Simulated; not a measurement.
Ti₂TeAs₂: from a coarse screen to converged energies

These are results of an electronic-structure code, DFT PBE, scalar-relativistic, plane waves, PAW, not measurements. The screen uses 420 eV, coarse Γ-centred meshes (up to 0.6 Å⁻¹ on the start cell), Gaussian smearing of 0.2 eV, tolerances of 0.08 eV/Å and 0.8 GPa and 16 steps at most, with the symmetry of each start kept. No spin polarisation. Energies are free energies per atom, good to about 0.1 eV/atom between metallic cells, end volumes are rough, and groups of ends are read at 0.1 Å.

The best distinct ends for Ti₂TeAs₂, in the order of the screen (coordination counts As or Te atoms around Ti (for each partner element, those within 1.25 times its shortest distance or 1.15 times the sum of covalent radii, where it is the nearest in units of that sum or under 1.3; a plus sign parts groups by distance over the sum of covalent radii)):

```tsv
cell	form	sites	coordination	k mesh	V (Å³/atom)	ΔF (meV/atom)
1	R3m	Ti 3a, 3a; Te 3a; As 3a, 3a	Ti 6	5×5×5	21.0	0
2	P3m1	Ti 1c, 1b; Te 1a; As 1a, 1a	Ti 6	4×4×3	21.9	64
3	P3m1	Ti 1c, 1b; Te 1a; As 1a, 1c	Ti 6	4×4×3	21.7	85
4	I4/mmm	Ti 4d; Te 2a; As 4e	Ti 4+4	5×5×5	20.1	130
```

Each was then relaxed again at the same cutoff on a converged mesh (about 0.25 Å⁻¹ or finer for metals, 0.3 Å⁻¹ for insulators) with narrower smearing and tight tolerances.

Question: What do the converged relaxations give?

Answer: The order holds; relative to cell 1, the largest shift is 5 meV/atom, for cell 2.

| cell | k mesh | smearing (eV) | V (Å³/atom) | ΔE (meV/atom) | shift from the screen (meV/atom) | gap on mesh (eV) |
| --- | --- | --- | --- | --- | --- | --- |
| 1 | 12×12×12 | 0.10 | 21.0 | 0 | 0 | 0.00 |
| 2 | 12×12×4 | 0.10 | 21.8 | 59 | -5 | 0.00 |
| 3 | 12×12×4 | 0.10 | 21.7 | 83 | -2 | 0.00 |
| 4 | 10×10×10 | 0.10 | 20.2 | 135 | 5 | 0.00 |

Energies count from cell 1; meshes are those of each computed cell. The screen's values are free energies at wide smearing, which favour metallic cells; the refined ones are extrapolated to zero smearing.

The k mesh leaves some 4 meV/atom of noise in the energy of each metallic cell. No dispersion correction is applied, so the spacing and binding between layers, chains or molecules are poorly described (P3m1 at 21.7 Å³/atom), and this can change margins and order among such cells. Spin–orbit coupling, which can matter for Te, is left out. A magnetic state wasn't ruled out in cells without spin, among them I4/mmm. Trial moments fell under 0.15 μB along the way in R3m and P3m1; another start might hold them. Some types were kept out of the candidates beforehand, so the set may lack a known form.

Wall times with 5 atoms in the input, where recorded: PBE single point (4 runs), 18 to 38 s each; PBE cell relaxation (8 runs), 24 s to 3.7 min each. They ran on one thread of Intel Xeon Platinum 8375C (Ice Lake). Launch command: `dft run input.yaml --threads 1 --pin off --max-ram 2560MiB --backend cpu --events-out ev --progress --plain --runs-dir out`. This isn't a like-for-like benchmark. The hosts were shared, so the times are rough. The program was a development build.
